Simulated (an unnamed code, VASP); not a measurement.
# C: VASP beside the unnamed code

INCAR

```
SYSTEM = C
PREC = Accurate
ENCUT = 600
EDIFF = 1E-7
ISMEAR = 0
SIGMA = 0.1
LREAL = .FALSE.
LASPH = .TRUE.
NELM = 100
ALGO = Normal
ISIF = 3
LWAVE = .FALSE.
LCHARG = .FALSE.
GGA = PE
IBRION = 2
NSW = 90
EDIFFG = -0.04
```

KPOINTS

```
Automatic mesh
0
G
  6 6 4
  0 0 0
```

POSCAR

```
C
1.0
    2.7147049300      0.0000000000      0.0000000000
    0.0000000000      2.7147049300      0.0000000000
    0.0000000000      0.0000000000      6.5139730400
C
10
Direct
    0.5000000000      0.5000000000      0.0000000000
    0.5000000000      0.5000000000      0.5000000000
    0.1422427900      0.7453324800      0.6397836100
    0.8577572100      0.2546675200      0.6397836100
    0.7453324800      0.8577572100      0.3602163900
    0.2546675200      0.1422427900      0.3602163900
    0.1422427900      0.2546675200      0.1397836100
    0.8577572100      0.7453324800      0.1397836100
    0.7453324800      0.1422427900      0.8602163900
    0.2546675200      0.8577572100      0.8602163900
```

Input for the unnamed code:

```yaml
crystal:
  lattice:
    - [2.71470493, 0.0, 0.0]
    - [0.0, 2.71470493, 0.0]
    - [0.0, 0.0, 6.51397304]
  atoms:
    - { symbol: C, position: [0.5, 0.5, 0.0] }
    - { symbol: C, position: [0.5, 0.5, 0.5] }
    - { symbol: C, position: [0.14224279, 0.74533248, 0.63978361] }
    - { symbol: C, position: [0.85775721, 0.25466752, 0.63978361] }
    - { symbol: C, position: [0.74533248, 0.85775721, 0.36021639] }
    - { symbol: C, position: [0.25466752, 0.14224279, 0.36021639] }
    - { symbol: C, position: [0.14224279, 0.25466752, 0.13978361] }
    - { symbol: C, position: [0.85775721, 0.74533248, 0.13978361] }
    - { symbol: C, position: [0.74533248, 0.14224279, 0.86021639] }
    - { symbol: C, position: [0.25466752, 0.85775721, 0.86021639] }
basis:
  ecutwfc: 420
kpoints:
  mp_grid: { grid: [6, 6, 4] }
hamiltonian:
  xc: pbe
scf:
  occupations: { method: gaussian, width: 0.1 }
  lower_state_search: "off"
output:
  forces: true
  stress: true
  eigenvalues: true
relax:
  adjacent_minimum: "off"
  f_tol: 0.04
  max_steps: 70
  cell: { stress_tol: 0.4 }
```

Alike in both runs: task relaxation of cell and atoms; functional PBE; k mesh 6 × 6 × 4; occupations gaussian, width 0.1 eV; no spin polarisation.

|  | VASP | unnamed code |
| --- | --- | --- |
| version | VASP 6.6.1 | unnamed code |
| potentials or method | VASP PAW PBE potentials, release 64 (C) | scalar-relativistic, plane waves, PAW |
| plane-wave cutoff (eV) | 600 | 420 |
| valence electrons in the cell | 40 | 40 |

```tsv
	VASP	unnamed code	unnamed code less VASP
gap on the k mesh at the Fermi level, each at its own relaxed structure (eV)	0.59	0.58	-0.017
relaxed volume (Å³/atom)	5.88	5.87	-0.006
relaxed cell length with the largest relative difference (Å)	2.862	2.861	-0.0011
energy change over the relaxation (meV/atom)	-486	-485	+0.1
```

Caveats: the volume moved by over 15 % (VASP).

How long it took:

- unnamed code: 50 s of wall time on 1 thread of an Arm Neoverse V1, started by `dft run input.yaml --threads 1 --pin off --max-ram 2560MiB --backend cpu --events-out ev --progress --plain --runs-dir out`.

Each run was timed once on a host shared with other jobs, which can slow it. The unnamed code's time covers its whole relaxation, of 11 steps. The unnamed code was a development build.
